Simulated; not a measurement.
# K2MoO4: a short molecular-dynamics run

Aim: set K2MoO4 (a distorted structure, 14 atoms, not relaxed) in motion for 30 steps of 1.5 fs under a Langevin thermostat and barostat at 300 K and 1 GPa, and see how temperature, energy and positions respond.

Program: an electronic-structure code. Level of theory: DFT PBE, plane waves, PAW, scalar-relativistic, no spin polarisation. These are calculated values, not measurements.

### Step 1. The system as given

The cell holds 14 atoms (K4Mo2O8): a = 6.146 Å, b = 7.051 Å, c = 7.657 Å, α = 68.61°, β = 89.32°, γ = 116.66°.

Coordinates:

```
CELL_PARAMETERS angstrom
-0.04381 6.14537 -0.06107
6.32306 -3.11716 0.10879
3.25502 0.04461 -6.93102
ATOMIC_POSITIONS crystal
Mo 0.17280 0.35007 0.78070
Mo 0.82186 0.63756 0.23313
K 0.84125 0.68445 0.74514
K 0.14784 0.29366 0.25251
K 0.50842 0.01034 0.76812
K 0.48819 0.97506 0.24006
O 0.30999 0.65861 0.62518
O 0.64958 0.31784 0.38268
O 0.08238 0.18029 0.63729
O 0.91268 0.82091 0.37213
O 0.39048 0.29457 0.92256
O 0.10273 0.71555 0.07490
O 0.61923 0.71714 0.07068
O 0.90723 0.29074 0.91356
```

### Step 2. Molecular dynamics

Contents of input.yaml:

```yaml
crystal:
  lattice:
    - [-0.043808, 6.145366, -0.061075]
    - [6.323059, -3.117161, 0.108792]
    - [3.255019, 0.044613, -6.931024]
  atoms:
    - { symbol: Mo, position: [0.1728, 0.350071, 0.780704] }
    - { symbol: Mo, position: [0.821858, 0.637564, 0.233131] }
    - { symbol: K, position: [0.841254, 0.684453, 0.745142] }
    - { symbol: K, position: [0.147838, 0.293662, 0.252508] }
    - { symbol: K, position: [0.508423, 0.010338, 0.76812] }
    - { symbol: K, position: [0.488195, 0.975065, 0.240057] }
    - { symbol: O, position: [0.309985, 0.658613, 0.625181] }
    - { symbol: O, position: [0.649577, 0.317836, 0.382676] }
    - { symbol: O, position: [0.082378, 0.180286, 0.637295] }
    - { symbol: O, position: [0.912684, 0.820906, 0.372131] }
    - { symbol: O, position: [0.390477, 0.29457, 0.922556] }
    - { symbol: O, position: [0.102731, 0.71555, 0.074902] }
    - { symbol: O, position: [0.619229, 0.717144, 0.07068] }
    - { symbol: O, position: [0.907231, 0.290743, 0.913556] }
kpoints:
  mp_grid: { grid: [3, 3, 2] }
magnetization:
  spin_polarized: false
scf:
  occupations: { method: fermi_dirac, width: 0.1 }
hamiltonian:
  pseudopotentials: { kind: paw }
  xc: pbe
basis:
  ecutwfc: 420
md:
  timestep: 1.5
  n_steps: 30
  ensemble: npt_langevin
  temperature: 300.0
  initial_velocities: maxwell_boltzmann
  seed: 515477
  pressure: 1.0
```

Command:

```
dft run input.yaml --threads 2 --pin off --max-ram 2560MiB --backend cpu --events-out ev --progress --plain --runs-dir out
```

Output, shortened:

```text
Warning: md: disabling space-group detection — thermal motion breaks the input geometry's symmetry, so no spatial operation reduces the k-mesh or symmetrises the density; time reversal is kept, so that k and −k are solved as one point where they differ and the mesh holds both, and exact [...]
Warning: RAYON_NUM_THREADS=2 ignored (pool sized by the plan → 2); use --threads N
[...]
Pseudopotentials: kind: paw
Pseudopotential: Mo, paw, valence charge 14, recommended cutoff 420 eV (normal), Mo.paw
Pseudopotential: K, paw, valence charge 9, recommended cutoff 420 eV (normal), K.paw
Pseudopotential: O, paw, valence charge 6, recommended cutoff 420 eV (normal), O.paw
Functional definition: PBE
[...]
Crystal: 14 atoms, lattice volume = 269.915 Å³
Basis set: ecut = 420 eV (smoothed over ±3.0 %; plane waves to 437.0 eV, density to 1747.9 eV), 5583 PW (Γ), exchange–correlation on 90×100×108 points (8 copies of the dense FFT grid, shifted against one another)
Bands: 70, of which v1, the nominal top of the filled ones, is band 56 counted from 1 (55 counted from 0)
Symmetry: 1 space group operations
k-points: 10 of 18 (time reversal used)
[...]
SCF iter   1: F=—  HF=-20612.109338 eV  |F-HF|=—  |Δ(HF+E_count)|=         —  Δρ=1.10e-3  dr2=2.79e-3  ethr=1.77e-3  ⟨swp⟩=6.4  Hψ=2884  notcnv=0
[...]
md step     0: t =     0.00 fs  T =   278.6 K  F+E_penalty+E_count = -20612.11244562 eV  E_kin = 0.504114 eV  conserved = -20610.06837476 eV  P_inst = -4.0447 GPa  V = 269.9154 Å³  selection 1  (10 SCF iters)
[...]
md step     1: t =     1.50 fs  T =   321.3 K  F+E_penalty+E_count = -20612.20610014 eV  E_kin = 0.581405 eV  conserved = -20610.06941384 eV  P_inst = -3.8589 GPa  V = 269.8397 Å³  selection 1  (10 SCF iters)
[...]
SCF iter   5: F=—  HF=-20612.341717 eV  |F-HF|=—  |Δ(HF+E_count)|=   1.93e-5  Δρ=1.05e-4  dr2=3.08e-5  ethr=5.38e-8  ⟨swp⟩=2.0  Hψ=1090  notcnv=0
```

### Step 3. More of the same log

Output, continued, shortened:

```text
SCF iter   6: F=—  HF=-20612.341710 eV  |F-HF|=—  |Δ(HF+E_count)|=   7.08e-6  Δρ=2.97e-5  dr2=1.83e-6  ethr=2.75e-8  ⟨swp⟩=2.0  Hψ=1123  notcnv=0
[...]
md step     2: t =     3.00 fs  T =   377.9 K  F+E_penalty+E_count = -20612.34167400 eV  E_kin = 0.683819 eV  conserved = -20610.07116570 eV  P_inst = -3.4443 GPa  V = 269.6178 Å³  selection 1  (9 SCF iters)
[...]
md step     9: t =    13.50 fs  T =   387.0 K  F+E_penalty+E_count = -20612.41943886 eV  E_kin = 0.700378 eV  conserved = -20610.07246746 eV  P_inst = 4.3884 GPa  V = 265.3237 Å³  selection 1  (7 SCF iters)
[...]
md step    16: t =    24.00 fs  T =   459.0 K  F+E_penalty+E_count = -20612.53032201 eV  E_kin = 0.830688 eV  conserved = -20610.07522239 eV  P_inst = 1.1384 GPa  V = 266.0207 Å³  selection 1  (7 SCF iters)
[...]
  atom   4  K     -0.23100035    -0.03339945    -0.38738926
  atom   5  K     -0.08453278    -0.36136080     0.01020092
  atom   6  K      0.24283015    -0.13423166     0.16823798
  atom   7  O      1.34989699    -0.34107827     0.66347291
  atom   8  O     -0.32659116     0.24066097    -0.52987269
[...]
--- Stress (GPa, compression-positive) ---
        2.763085      -0.248318       0.238852
       -0.248318       4.307061       1.496441
        0.238852       1.496442       3.163311
  P = ⅓ Tr σ = 3.4112 GPa (34.112 kbar)
--- MD trajectory: 30 steps, t = 0.0 → 45.0 fs ---
  final state: T = 440.1 K   F+E_penalty+E_count = -20612.39990187 eV   E_kin = 0.796340 eV
  conserved energy: peak-to-peak 8.968e-3 eV (6.406e-4 eV/atom) over 45.0 fs
  cell: V = 259.1436 Å³ at the end; means of 31 rows, the approach among them: V = 265.8778 Å³, P_inst = 0.1993 GPa
  mean static stress (GPa): xx 0.0258  yy 0.2152  zz -0.4892  yz 0.1497  xz -0.3900  xy -0.2207
  the result is of one more SCF, on plane waves selected at the last cell: its energy does not rank with the rows'
```

Run time: 3.7 min. Hardware: 2 threads of Arm Neoverse V2, shared host; peak memory 0.7 GiB.

### Step 4. The trajectory

One step in 2; energies are changes from step 0; msd is the mean square displacement from the start, the centre of mass held:

```csv
time (fs),T (K),potential energy change (meV/atom),conserved energy change (meV/atom),volume (Å³/atom),pressure (GPa),msd O (Å²),msd K (Å²),msd Mo (Å²)
0.0,279,0.0,0.00,19.28,-4.0,0.000,0.000,0.000
3.0,378,-16.4,-0.20,19.26,-3.4,0.000,0.000,0.000
6.0,539,-36.8,-0.49,19.21,-2.0,0.002,0.001,0.000
9.0,544,-44.5,-0.59,19.11,0.3,0.006,0.002,0.000
12.0,455,-32.8,-0.46,19.00,3.1,0.012,0.004,0.000
15.0,299,-11.3,-0.10,18.92,5.3,0.017,0.006,0.001
18.0,254,-2.3,0.06,18.90,5.7,0.021,0.008,0.001
21.0,356,-14.7,-0.24,18.93,3.9,0.022,0.010,0.001
24.0,459,-29.8,-0.49,19.00,1.1,0.021,0.013,0.001
27.0,475,-31.8,-0.42,19.07,-1.5,0.021,0.016,0.001
30.0,421,-23.2,-0.25,19.09,-3.2,0.022,0.019,0.001
33.0,319,-13.2,-0.13,19.06,-3.6,0.023,0.023,0.002
36.0,258,-8.2,-0.09,18.97,-2.7,0.025,0.026,0.002
39.0,303,-10.4,-0.12,18.83,-1.0,0.027,0.030,0.003
42.0,391,-17.0,-0.23,18.67,1.3,0.029,0.035,0.004
45.0,440,-20.5,-0.37,18.51,3.7,0.033,0.039,0.005
```

time (fs), T (K) and a bar:
```
      0.0        279 ##
      1.5        321 #######
      4.5        470 #####################
      6.0        539 ############################
      7.5        562 ##############################
     10.5        521 ##########################
     12.0        455 ####################
     13.5        387 #############
     15.0        299 ####
     18.0        254 
     19.5        299 ####
     21.0        356 ##########
     24.0        459 ####################
     25.5        474 #####################
     27.0        475 ######################
     30.0        421 ################
     31.5        351 #########
     33.0        319 ######
     34.5        277 ##
     37.5        283 ###
     39.0        303 #####
     40.5        364 ###########
     43.5        436 ##################
     45.0        440 ##################
```

Pair distribution over the second half of the run:

```csv
r (Å),g K–O,g Mo–O
0.68,0.00,0.00
0.84,0.00,0.00
1.00,0.00,0.00
1.16,0.00,0.00
1.32,0.00,0.00
1.48,0.00,0.00
1.64,0.00,1.48
1.80,0.00,17.21
1.96,0.00,1.60
2.12,0.00,0.00
2.28,0.00,0.00
2.44,0.00,0.00
2.60,1.66,0.00
```

First peaks of g(r) (not always the tallest), and, where a minimum follows, the mean number of second-named atoms round a first-named one up to the next minimum:

```csv
pair,peak (Å),height,minimum (Å),neighbours
Mo–O,1.80,17.2,2.04,4.0
```

### Step 5. Frames from the trajectory

Extended XYZ, with forces in eV/Å:

```xyz
14
Lattice="-0.044 6.137 -0.061 6.315 -3.113 0.109 3.251 0.045 -6.922" Properties=species:S:1:pos:R:3:forces:R:3 pbc="T T T" time_fs=6.0 T=539 dE=-0.5145
Mo    4.749    0.014   -5.371   -0.331    0.086    0.994
Mo    4.745    3.066   -1.590    0.321   -1.389    0.411
K     6.728    3.049   -5.133    0.045    0.125   -0.143
K     2.686   -0.016   -1.706    0.151    0.086   -0.109
K     2.557    3.147   -5.354    0.081   -0.042    0.067
K     6.880   -0.016   -1.600    0.003   -0.071    0.013
O     6.166   -0.097   -4.286    0.011    0.390   -0.173
O     3.262    3.005   -2.640    1.096    0.206    0.758
O     3.249    0.001   -4.386    0.259    0.094   -0.407
O     6.311    3.094   -2.545   -1.494   -0.141    1.000
O     4.838    1.497   -6.389   -0.103   -0.639    0.237
O     4.744   -1.632   -0.481   -0.114   -0.296   -0.524
O     4.699    1.607   -0.458    0.160    1.571   -1.549
O     4.752    4.653   -6.372   -0.085    0.020   -0.576
14
Lattice="-0.044 6.110 -0.061 6.287 -3.099 0.108 3.236 0.044 -6.891" Properties=species:S:1:pos:R:3:forces:R:3 pbc="T T T" time_fs=13.5 T=387 dE=-0.3070
Mo    4.738    0.020   -5.340   -0.166   -2.933   -1.547
Mo    4.721    3.039   -1.583   -0.227   -0.408   -0.406
K     6.733    3.025   -5.111   -0.070    0.172   -0.165
K     2.697   -0.033   -1.675    0.080    0.062   -0.112
K     2.564    3.161   -5.331    0.103   -0.099    0.026
K     6.816   -0.002   -1.613    0.067   -0.121    0.062
O     6.122   -0.061   -4.290    1.615    0.286    0.928
O     3.299    2.973   -2.594   -1.570    0.133   -1.208
O     3.302    0.034   -4.360   -1.609    0.121    0.758
O     6.196    3.113   -2.518    1.746   -0.262   -0.932
O     4.821    1.429   -6.373   -0.024    0.940   -0.652
O     4.711   -1.666   -0.532   -0.165    2.433    1.514
O     4.642    1.669   -0.514    0.260   -1.872    1.101
O     4.711    4.565   -6.390   -0.041    1.547    0.633
14
Lattice="-0.044 6.106 -0.061 6.282 -3.097 0.108 3.234 0.044 -6.886" Properties=species:S:1:pos:R:3:forces:R:3 pbc="T T T" time_fs=19.5 T=299 dE=-0.0945
Mo    4.739    0.017   -5.332    0.478   -3.522   -1.580
Mo    4.717    3.027   -1.590   -1.069    1.977   -0.054
K     6.759    3.020   -5.109   -0.118    0.185   -0.172
K     2.713   -0.038   -1.659    0.040    0.033   -0.128
K     2.579    3.173   -5.324    0.068   -0.157    0.016
K     6.782    0.005   -1.626    0.110   -0.167    0.083
O     6.137   -0.028   -4.276    1.215    0.250    0.544
O     3.298    2.959   -2.591   -1.879    0.116   -1.552
O     3.320    0.056   -4.339   -1.791    0.102    0.783
O     6.168    3.134   -2.511    2.802   -0.320   -1.605
O     4.825    1.390   -6.395   -0.055    1.241   -0.735
O     4.689   -1.643   -0.534   -0.080    1.599    1.059
O     4.610    1.682   -0.550    0.346   -3.271    2.229
O     4.706    4.544   -6.407   -0.067    1.935    1.112
14
Lattice="-0.044 6.120 -0.061 6.296 -3.104 0.108 3.241 0.044 -6.902" Properties=species:S:1:pos:R:3:forces:R:3 pbc="T T T" time_fs=25.5 T=474 dE=-0.4577
Mo    4.757    0.005   -5.348    0.448   -1.774   -0.200
Mo    4.724    3.030   -1.601   -1.012    1.858    0.912
K     6.806    3.033   -5.113   -0.114    0.135   -0.179
K     2.735   -0.041   -1.653   -0.022    0.036   -0.171
K     2.604    3.195   -5.336   -0.003   -0.203    0.018
K     6.766    0.004   -1.646    0.147   -0.186    0.097
O     6.199    0.009   -4.263   -0.394    0.102   -0.741
O     3.279    2.959   -2.627   -0.146    0.244   -0.379
O     3.309    0.071   -4.307   -0.031   -0.064   -0.562
O     6.222    3.159   -2.527    0.685   -0.469   -0.315
O     4.845    1.383   -6.455   -0.205    0.028    0.324
O     4.683   -1.591   -0.517    0.046   -0.844   -0.463
O     4.586    1.627   -0.545    0.637   -0.651    0.400
O     4.714    4.573   -6.430   -0.037    1.789    1.258
14
Lattice="-0.044 6.124 -0.061 6.301 -3.107 0.108 3.244 0.044 -6.907" Properties=species:S:1:pos:R:3:forces:R:3 pbc="T T T" time_fs=31.5 T=351 dE=-0.2500
Mo    4.770   -0.014   -5.357    0.353    0.683    1.133
Mo    4.721    3.034   -1.610   -0.473    0.726    1.117
K     6.846    3.048   -5.108   -0.102    0.060   -0.173
K     2.748   -0.041   -1.640   -0.095    0.044   -0.270
K     2.624    3.212   -5.341   -0.068   -0.246    0.019
K     6.751   -0.003   -1.675    0.174   -0.180    0.112
O     6.249    0.040   -4.265   -1.158   -0.125   -1.313
O     3.253    2.957   -2.663    1.244    0.365    0.654
O     3.298    0.088   -4.291    0.848   -0.262   -1.191
O     6.285    3.167   -2.541   -1.423   -0.530    0.884
O     4.853    1.367   -6.498   -0.279   -0.517    0.883
O     4.672   -1.560   -0.504    0.104   -2.138   -1.252
O     4.573    1.552   -0.530    0.843    1.738   -1.153
O     4.707    4.627   -6.421    0.033    0.383    0.549
14
Lattice="-0.043 6.098 -0.061 6.274 -3.093 0.108 3.230 0.044 -6.877" Properties=species:S:1:pos:R:3:forces:R:3 pbc="T T T" time_fs=39.0 T=303 dE=-0.1455
Mo    4.761   -0.031   -5.333    0.147    3.513    2.046
Mo    4.688    3.015   -1.609    0.169   -0.005    0.532
K     6.857    3.043   -5.075   -0.125   -0.007   -0.165
K     2.746   -0.036   -1.623   -0.189    0.028   -0.382
K     2.630    3.217   -5.323   -0.100   -0.313    0.020
K     6.704   -0.014   -1.709    0.212   -0.164    0.119
O     6.235    0.083   -4.290   -0.141   -0.350   -0.506
O     3.223    2.936   -2.667    1.294    0.396    0.723
O     3.307    0.105   -4.287    0.007   -0.368   -0.480
O     6.284    3.131   -2.532   -1.960   -0.440    1.081
O     4.822    1.323   -6.485   -0.241    0.233    0.386
O     4.643   -1.566   -0.529    0.050   -1.792   -0.878
O     4.558    1.509   -0.546    0.800    2.060   -1.142
O     4.671    4.668   -6.370    0.076   -2.790   -1.353
14
Lattice="-0.043 6.063 -0.060 6.238 -3.075 0.107 3.211 0.044 -6.838" Properties=species:S:1:pos:R:3:forces:R:3 pbc="T T T" time_fs=45.0 T=440 dE=-0.2875
Mo    4.748   -0.032   -5.295   -0.593    2.582    0.486
Mo    4.653    2.986   -1.605    0.783   -0.438    0.038
K     6.856    3.030   -5.032   -0.182   -0.017   -0.192
K     2.736   -0.025   -1.612   -0.231   -0.033   -0.387
K     2.630    3.219   -5.298   -0.085   -0.361    0.010
K     6.657   -0.023   -1.730    0.243   -0.134    0.168
O     6.209    0.117   -4.324    1.350   -0.341    0.663
O     3.216    2.924   -2.623   -0.327    0.241   -0.530
O     3.308    0.105   -4.275   -0.851   -0.282    0.368
O     6.217    3.084   -2.502   -0.597   -0.277    0.140
O     4.777    1.289   -6.449   -0.191    1.049   -0.193
O     4.615   -1.609   -0.575   -0.059    0.266    0.587
O     4.563    1.519   -0.579    0.520    0.486    0.030
O     4.626    4.634   -6.349    0.219   -2.739   -1.187
```

### Step 6. Outcome

| quantity | value |
| --- | --- |
| length | 30 steps of 1.5 fs |
| temperature, first and last step | 279 and 440 K |
| temperature, second half | mean 383 K, from 258 to 475 K |
| potential energy, second half | -19 meV/atom from the start |
| largest change of the conserved energy | 0.59 meV/atom |
| volume, first and last step | 19.28 and 18.51 Å³/atom |
| mean square displacement, second half | O 0.025, K 0.024, Mo 0.002 Å² |

Against a set 300 K the second half averages 383 K with a spread of 73 K (in equilibrium 14 atoms would scatter by about 65 K, over a far longer run). The conserved energy strays from its start by at most 0.59 meV/atom, 1.2 % of the mean kinetic energy, which is good for a step of 1.5 fs. No atom gets farther than 0.27 Å from its start, with the drift of the whole removed, against a typical distance of 1.8 Å between sites at the start. The volume changes by -4.0 % from first to last step, and is still moving at the end, so it is no equilibrium value. 45 fs on 14 atoms is far too short and small for converged averages. The k-mesh is coarse for this cell.
